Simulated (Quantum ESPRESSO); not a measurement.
# CuO (P6_3/mmc) in Quantum ESPRESSO: band structure with LDA

Aim: the band structure of CuO with LDA.

All numbers are computed with Quantum ESPRESSO 7.5; they aren't measurements. Logs are shortened: lines on timing, memory, paths and dates and some standing lists are left out, and cuts for length are marked.

## 1. The crystal as given

Symmetry: P6_3/mmc, No. 194, hexagonal system. Conventional cell: a = 3.180 Å, b = 3.180 Å, c = 4.431 Å, α = 90.00°, β = 90.00°, γ = 120.00°. Cu (site symmetry -3m) has 6 O at 2.14 Å and 2 Cu at 2.22 Å as nearest neighbours. O (site symmetry -6m2) has 6 Cu at 2.14 Å as nearest neighbours.

Measurements of this composition are mostly on another form, of space group No. 15.

## 2. Band structure, LDA

pw.in reads:

```
&CONTROL
  calculation = 'scf'
  prefix = 'pwscf'
  outdir = './tmp'
  pseudo_dir = './pseudo'
  tprnfor = .true.
  tstress = .true.
  disk_io = 'low'
/
&SYSTEM
  ibrav = 0
  celldm(1) = 8
  nat = 4
  ntyp = 2
  ecutwfc = 56
  ecutrho = 448
  nbnd = 34
  occupations = 'smearing'
  smearing = 'fd'
  degauss = 0.00367493
/
&ELECTRONS
  conv_thr = 8d-10
  electron_maxstep = 120
  mixing_beta = 0.5
/
ATOMIC_SPECIES
Cu    63.5460 cu_lda_v1.2.uspp.F.UPF
O     15.9990 o_lda_v1.2.uspp.F.UPF
CELL_PARAMETERS alat
  0.7510558453978   0.0000000000000   0.0000000000000
 -0.3755279226989   0.6504334425374   0.0000000000000
  0.0000000000000   0.0000000000000   1.0467879754397
ATOMIC_POSITIONS crystal
Cu     0.0000000000    0.0000000000    0.0000000000
Cu     0.0000000000    0.0000000000    0.5000000000
O      0.3333333333    0.6666666667    0.2500000000
O      0.6666666667    0.3333333333    0.7500000000
K_POINTS automatic
10 10 6 0 0 0
```

pp_density.in reads:

```
&INPUTPP
  prefix = 'pwscf'
  outdir = './tmp'
  filplot = 'density.dat'
  plot_num = 0
/
&PLOT
  nfile = 1
  filepp(1) = 'density.dat'
  iflag = 3
  output_format = 6
  fileout = 'density.cube'
/
```

pp_potential.in reads:

```
&INPUTPP
  prefix = 'pwscf'
  outdir = './tmp'
  filplot = 'potential.dat'
  plot_num = 11
/
&PLOT
  nfile = 1
  filepp(1) = 'potential.dat'
  iflag = 3
  output_format = 6
  fileout = 'potential.cube'
/
```

bands.in reads:

```
&CONTROL
  calculation = 'bands'
  prefix = 'pwscf'
  outdir = './tmp'
  pseudo_dir = './pseudo'
  disk_io = 'low'
  verbosity = 'high'
/
&SYSTEM
  ibrav = 0
  celldm(1) = 8
  nat = 4
  ntyp = 2
  ecutwfc = 56
  ecutrho = 448
  nbnd = 34
  occupations = 'smearing'
  smearing = 'fd'
  degauss = 0.00367493
/
&ELECTRONS
  conv_thr = 1d-08
  electron_maxstep = 120
  mixing_beta = 0.5
  diago_full_acc = .true.
  startingwfc = 'random'
/
ATOMIC_SPECIES
Cu    63.5460 cu_lda_v1.2.uspp.F.UPF
O     15.9990 o_lda_v1.2.uspp.F.UPF
CELL_PARAMETERS alat
  0.7510558453978   0.0000000000000   0.0000000000000
 -0.3755279226989   0.6504334425374   0.0000000000000
  0.0000000000000   0.0000000000000   1.0467879754397
ATOMIC_POSITIONS crystal
Cu     0.0000000000    0.0000000000    0.0000000000
Cu     0.0000000000    0.0000000000    0.5000000000
O      0.3333333333    0.6666666667    0.2500000000
O      0.6666666667    0.3333333333    0.7500000000
K_POINTS crystal
60
 0.0000000000  0.0000000000  0.0000000000 1
 0.0714285714  0.0000000000  0.0000000000 1
 0.1428571429  0.0000000000  0.0000000000 1
 0.2142857143  0.0000000000  0.0000000000 1
 0.2857142857  0.0000000000  0.0000000000 1
 0.3571428571  0.0000000000  0.0000000000 1
 0.4285714286  0.0000000000  0.0000000000 1
 0.5000000000  0.0000000000  0.0000000000 1
 0.4583333333  0.0833333333  0.0000000000 1
 0.4166666667  0.1666666667  0.0000000000 1
 0.3750000000  0.2500000000  0.0000000000 1
 0.3333333333  0.3333333333  0.0000000000 1
 0.2962962963  0.2962962963  0.0000000000 1
 0.2592592593  0.2592592593  0.0000000000 1
 0.2222222222  0.2222222222  0.0000000000 1
 0.1851851852  0.1851851852  0.0000000000 1
 0.1481481481  0.1481481481  0.0000000000 1
 0.1111111111  0.1111111111  0.0000000000 1
 0.0740740741  0.0740740741  0.0000000000 1
 0.0370370370  0.0370370370  0.0000000000 1
 0.0000000000  0.0000000000  0.0000000000 1
 0.0000000000  0.0000000000  0.1250000000 1
 0.0000000000  0.0000000000  0.2500000000 1
 0.0000000000  0.0000000000  0.3750000000 1
 0.0000000000  0.0000000000  0.5000000000 1
 0.0625000000  0.0000000000  0.5000000000 1
 0.1250000000  0.0000000000  0.5000000000 1
 0.1875000000  0.0000000000  0.5000000000 1
 0.2500000000  0.0000000000  0.5000000000 1
 0.3125000000  0.0000000000  0.5000000000 1
 0.3750000000  0.0000000000  0.5000000000 1
 0.4375000000  0.0000000000  0.5000000000 1
 0.5000000000  0.0000000000  0.5000000000 1
 0.4583333333  0.0833333333  0.5000000000 1
 0.4166666667  0.1666666667  0.5000000000 1
 0.3750000000  0.2500000000  0.5000000000 1
 0.3333333333  0.3333333333  0.5000000000 1
 0.3030303030  0.3030303030  0.5000000000 1
 0.2727272727  0.2727272727  0.5000000000 1
 0.2424242424  0.2424242424  0.5000000000 1
 0.2121212121  0.2121212121  0.5000000000 1
 0.1818181818  0.1818181818  0.5000000000 1
 0.1515151515  0.1515151515  0.5000000000 1
 0.1212121212  0.1212121212  0.5000000000 1
 0.0909090909  0.0909090909  0.5000000000 1
 0.0606060606  0.0606060606  0.5000000000 1
 0.0303030303  0.0303030303  0.5000000000 1
 0.0000000000  0.0000000000  0.5000000000 1
 0.5000000000  0.0000000000  0.5000000000 1
 0.5000000000  0.0000000000  0.4000000000 1
 0.5000000000  0.0000000000  0.3000000000 1
 0.5000000000  0.0000000000  0.2000000000 1
 0.5000000000  0.0000000000  0.1000000000 1
 0.5000000000  0.0000000000  0.0000000000 1
 0.3333333333  0.3333333333  0.0000000000 1
 0.3333333333  0.3333333333  0.1000000000 1
 0.3333333333  0.3333333333  0.2000000000 1
 0.3333333333  0.3333333333  0.3000000000 1
 0.3333333333  0.3333333333  0.4000000000 1
 0.3333333333  0.3333333333  0.5000000000 1
```

Potentials or basis: GBRV 1.5 LDA.

Started as:

```console
$ OMP_NUM_THREADS=1 pw.x -in pw.in > pw.out
$ OMP_NUM_THREADS=1 pp.x -in pp_density.in > pp_density.out
$ OMP_NUM_THREADS=1 pp.x -in pp_potential.in > pp_potential.out
$ OMP_NUM_THREADS=1 pw.x -in bands.in > bands.out
```

pw.out:

```text
This program is part of the open-source Quantum ESPRESSO suite
     for quantum simulation of materials; please cite
         "P. Giannozzi et al., J. Phys.:Condens. Matter 21 395502 (2009);
         "P. Giannozzi et al., J. Phys.:Condens. Matter 29 465901 (2017);
         "P. Giannozzi et al., J. Chem. Phys. 152 154105 (2020);
     in publications or presentations arising from this work. More details at

     Message from routine setup:
     using ibrav=0 with symmetry is DISCOURAGED, use correct ibrav instead

     G-vector sticks info
     --------------------
     sticks:   dense  smooth     PW     G-vecs:    dense   smooth      PW
     Sum        1123     559    163                41919    14829    2451

     Using Slab Decomposition

     bravais-lattice index     =            0
     lattice parameter (alat)  =       8.0000  a.u.
     unit-cell volume          =     261.8206 (a.u.)^3
     number of atoms/cell      =            4
     number of atomic types    =            2
     number of electrons       =        50.00
     number of Kohn-Sham states=           34
     kinetic-energy cutoff     =      56.0000  Ry
     charge density cutoff     =     448.0000  Ry
     scf convergence threshold =      8.0E-10
     mixing beta               =       0.5000
     number of iterations used =            8  plain     mixing
     Exchange-correlation= SLA  PZ   NOGX NOGC
                           (   1   1   0   0   0   0   0)

     celldm(1)=   8.000000  celldm(2)=   0.000000  celldm(3)=   0.000000
     celldm(4)=   0.000000  celldm(5)=   0.000000  celldm(6)=   0.000000

     crystal axes: (cart. coord. in units of alat)
               a(1) = (   0.751056   0.000000   0.000000 )
               a(2) = (  -0.375528   0.650433   0.000000 )
               a(3) = (   0.000000   0.000000   1.046788 )

     reciprocal axes: (cart. coord. in units 2 pi/alat)
               b(1) = (  1.331459  0.768718 -0.000000 )
               b(2) = (  0.000000  1.537436  0.000000 )
               b(3) = (  0.000000 -0.000000  0.955303 )

     PseudoPot. # 1 for Cu read from file:
     cu_lda_v1.2.uspp.F.UPF
     Pseudo is Ultrasoft + core correction, Zval = 19.0
     Generated by new atomic code, or converted to UPF format
     Using radial grid of  867 points,  6 beta functions with:
                l(1) =   0
                l(2) =   0
                l(3) =   1
                l(4) =   1
                l(5) =   2
                l(6) =   2
     Q(r) pseudized with  8 coefficients,  rinner =    1.150   1.150   1.150
                                                       1.150   1.150

     PseudoPot. # 2 for O  read from file:
     o_lda_v1.2.uspp.F.UPF
     Pseudo is Ultrasoft + core correction, Zval =  6.0
     Generated by new atomic code, or converted to UPF format
     Using radial grid of  737 points,  5 beta functions with:
                l(1) =   0
                l(2) =   0
                l(3) =   1
                l(4) =   1
                l(5) =   2
     Q(r) pseudized with  8 coefficients,  rinner =    0.900   0.900   0.900
                                                       0.900   0.900

     atomic species   valence    mass     pseudopotential
     Cu               19.00    63.54600     Cu( 1.00)
     O                 6.00    15.99900     O ( 1.00)

     24 Sym. Ops., with inversion, found (12 have fractional translation)

   Cartesian axes

     site n.     atom                  positions (alat units)
         1        Cu     tau(   1) = (   0.0000000   0.0000000   0.0000000  )
         2        Cu     tau(   2) = (   0.0000000   0.0000000   0.5233940  )
         3        O      tau(   3) = (  -0.0000000   0.4336223   0.2616970  )
         4        O      tau(   4) = (   0.3755279   0.2168111   0.7850910  )

     number of k points=    56  Fermi-Dirac smearing, width (Ry)=  0.0037
                       cart. coord. in units 2pi/alat
        k(    1) = (   0.0000000   0.0000000   0.0000000), wk =   0.0033333
        k(    2) = (   0.0000000   0.0000000   0.1592172), wk =   0.0066667
        k(    3) = (   0.0000000   0.0000000   0.3184344), wk =   0.0066667
        k(    4) = (   0.0000000   0.0000000  -0.4776516), wk =   0.0033333
        k(    5) = (   0.0000000   0.1537436   0.0000000), wk =   0.0200000
        k(    6) = (   0.0000000   0.1537436   0.1592172), wk =   0.0400000
[... 48 lines left out ...]
        k(   55) = (   0.3994377   0.6918463   0.3184344), wk =   0.0400000
        k(   56) = (   0.3994377   0.6918463  -0.4776516), wk =   0.0200000

     Dense  grid:    41919 G-vectors     FFT dimensions: (  45,  45,  60)

     Smooth grid:    14829 G-vectors     FFT dimensions: (  30,  30,  40)

     Check: negative core charge=   -0.000002

     Initial potential from superposition of free atoms

     starting charge      48.0000, renormalised to      50.0000
     Starting wfcs are   34 randomized atomic wfcs

     Self-consistent Calculation

     iteration #  1     ecut=    56.00 Ry     beta= 0.50
     Davidson diagonalization with overlap
     ethr =  1.00E-02,  avg # of iterations =  4.8

     total energy              =    -869.25304693 Ry
     estimated scf accuracy    <       4.15593931 Ry

     iteration #  2     ecut=    56.00 Ry     beta= 0.50
     Davidson diagonalization with overlap
     ethr =  8.31E-03,  avg # of iterations =  3.0
[... 64 lines left out ...]
     total energy              =    -871.44486776 Ry
     estimated scf accuracy    <          5.2E-09 Ry

     iteration # 12     ecut=    56.00 Ry     beta= 0.50
     Davidson diagonalization with overlap
     ethr =  1.03E-11,  avg # of iterations =  2.9

     End of self-consistent calculation

          k = 0.0000 0.0000 0.0000 (  1861 PWs)   bands (ev):

   -99.7347 -99.7005 -57.7928 -57.5389 -57.5389 -57.5134 -57.5114 -57.5114
    -7.2840  -5.6145   5.0196   6.2650   6.2650   7.3591   8.7065   8.7065
     9.1428   9.1428   9.4245   9.4245  10.0794  10.2228  10.2228  11.5774
    12.2885  12.2885  13.0417  16.5774  22.8774  23.6594  23.6594  29.0094
    30.1048  30.1056

          k = 0.0000 0.0000 0.1592 (  1850 PWs)   bands (ev):
[... 145 lines left out ...]
   -99.7173 -99.7173 -57.6531 -57.6531 -57.5301 -57.5301 -57.5264 -57.5264
    -6.0229  -6.0229   5.0944   5.0944   6.9842   6.9842   7.6804   7.6804
     9.0738   9.0738   9.6354   9.6354   9.8485   9.8485  11.0074  11.0074
    11.1861  11.1861  17.4022  17.4022  21.7592  21.7592  25.5831  25.5831
    25.8919  25.8919

          k = 0.0000-0.7687 0.0000 (  1860 PWs)   bands (ev):

   -99.7343 -99.7002 -57.7919 -57.5448 -57.5405 -57.5164 -57.5130 -57.5127
    -6.0948  -5.8737   4.3958   6.4297   6.8065   7.0256   7.5549   7.6257
     7.6558   9.4436   9.4621   9.8237   9.8288  10.0052  10.2016  10.4409
    12.0510  12.1716  18.1872  18.3041  21.1810  21.3577  23.0419  24.4679
    25.1676  26.1920

          k = 0.0000-0.7687 0.1592 (  1862 PWs)   bands (ev):

   -99.7321 -99.7025 -57.7734 -57.5429 -57.5386 -57.5318 -57.5183 -57.5145
    -6.0757  -5.8836   4.4548   6.1951   6.4961   7.3954   7.4686   7.5441
     7.9788   9.4897   9.4924   9.8498   9.9467  10.0111  10.2969  10.3023
    11.9618  12.0245  17.7585  18.1745  20.6893  22.9726  22.9877  24.4568
    25.3003  26.1808

          k = 0.0000-0.7687 0.3184 (  1854 PWs)   bands (ev):

   -99.7258 -99.7087 -57.7226 -57.5832 -57.5377 -57.5335 -57.5235 -57.5196
    -6.0262  -5.9146   4.6393   5.5135   6.6847   7.2761   7.4527   7.6937
     8.4748   9.5765   9.6105   9.6686   9.8038   9.9938  10.5127  10.6367
    11.6366  11.6709  17.3028  17.8222  21.0005  22.4766  24.8483  24.9439
    25.6113  26.1121

          k = 0.0000-0.7687-0.4777 (  1852 PWs)   bands (ev):

   -99.7173 -99.7173 -57.6531 -57.6531 -57.5306 -57.5306 -57.5266 -57.5266
    -5.9658  -5.9658   4.9823   4.9823   6.9626   6.9626   7.6313   7.6313
     9.0734   9.0734   9.6928   9.6928   9.7802   9.7802  11.1297  11.1297
    11.1432  11.1432  17.4125  17.4125  21.6889  21.6889  25.5114  25.5114
    25.9222  25.9222

          k = 0.1331 0.2306 0.0000 (  1833 PWs)   bands (ev):

   -99.7346 -99.7004 -57.7926 -57.5405 -57.5394 -57.5133 -57.5127 -57.5117
    -7.0415  -5.6299   5.4356   6.3217   6.3634   6.7788   7.8743   8.0149
     8.5662   9.2800   9.5341   9.6188  10.0767  10.2147  11.0338  11.4353
    11.6432  11.9854  14.5660  17.8097  22.0662  22.5175  24.2082  26.0428
    27.4501  27.5764
[... 243 lines left out ...]
   -99.7172 -99.7172 -57.6530 -57.6530 -57.5294 -57.5294 -57.5284 -57.5284
    -5.9079  -5.9079   5.4915   5.4915   6.2744   6.2744   7.4722   7.4722
     9.2244   9.2244   9.4602   9.4602   9.8704   9.8704  10.1947  10.1947
    12.1140  12.1140  18.6022  18.6022  21.4411  21.4411  22.7178  22.7178
    28.4542  28.4542

     the Fermi energy is    11.6850 ev

!    total energy              =    -871.44486776 Ry
     estimated scf accuracy    <          6.3E-10 Ry
     smearing contrib. (-TS)   =      -0.00201852 Ry
     internal energy E=F+TS    =    -871.44284925 Ry

     The total energy is F=E-TS. E is the sum of the following terms:
     one-electron contribution =    -616.41971630 Ry
     hartree contribution      =     335.75498356 Ry
     xc contribution           =     -90.63317518 Ry
     ewald contribution        =    -500.14494132 Ry

     convergence has been achieved in  12 iterations

     Forces acting on atoms (cartesian axes, Ry/au):

     atom    1 type  1   force =     0.00000000   -0.00000000   -0.00000000
     atom    2 type  1   force =     0.00000000    0.00000000    0.00000000
     atom    3 type  2   force =     0.00000000   -0.00000000    0.00000000
     atom    4 type  2   force =    -0.00000000    0.00000000   -0.00000000

     Total force =     0.000000     Total SCF correction =     0.000000

     Computing stress (Cartesian axis) and pressure

          total   stress  (Ry/bohr**3)                   (kbar)     P=      -93.61
  -0.00163187   0.00000000   0.00000000         -240.06        0.00        0.00
   0.00000000  -0.00163187   0.00000000            0.00     -240.06        0.00
   0.00000000   0.00000000   0.00135472            0.00        0.00      199.29

=------------------------------------------------------------------------------=
   JOB DONE.
=------------------------------------------------------------------------------=
```

Wall time 2.2 min (1 thread of Arm Neoverse V1, shared host); peak memory 0.23 GiB.

Results:

* Free energy: -11856.6114 eV
* Pressure: -9.4 GPa
* Band gap on the k mesh: none (metal or under the smearing width)

Levels at the corners of the path, in eV from the Fermi level:
```csv
point,band 22,band 23,band 24,band 25,band 26,band 27,band 28,band 29
Γ,-1.46,-1.46,-0.11,0.60,0.60,1.36,4.89,11.19
M,-1.68,-1.48,-1.24,0.37,0.49,6.50,6.62,9.50
K,-1.22,-1.05,-1.05,-0.73,-0.73,7.11,9.10,9.32
Γ,-1.46,-1.46,-0.11,0.60,0.60,1.36,4.89,11.19
A,-2.35,-0.15,-0.15,-0.15,-0.15,4.09,4.09,13.64
L,-1.91,-0.56,-0.56,-0.54,-0.54,5.73,5.73,10.00
H,-1.78,-1.52,-1.52,0.47,0.47,7.04,7.04,9.72
A,-2.35,-0.15,-0.15,-0.15,-0.15,4.09,4.09,13.64
L,-1.91,-0.56,-0.56,-0.54,-0.54,5.73,5.73,10.00
M,-1.68,-1.48,-1.24,0.37,0.49,6.50,6.62,9.50
K,-1.22,-1.05,-1.05,-0.73,-0.73,7.11,9.10,9.32
H,-1.78,-1.52,-1.52,0.47,0.47,7.04,7.04,9.72
```

Caveat: the run has no spin polarisation; semilocal functionals often make such compounds metallic where correlation or magnetic order opens a gap, which also shifts bond lengths. With open d or f shells a metallic result of LDA can be an artefact of self-interaction; +U or a hybrid may open a gap.

## 3. The reference run

An earlier run on the cell as given: functional PBE; potentials or basis SSSP 1.3 efficiency PBE; cutoff 748 eV; density cutoff 5987 eV; k mesh 10 × 10 × 6; occupations fermi-dirac, width 0.05 eV; no spin polarisation.

- Pressure: 5.9 GPa
- Band gap on the k mesh: none (metal or under the smearing width)
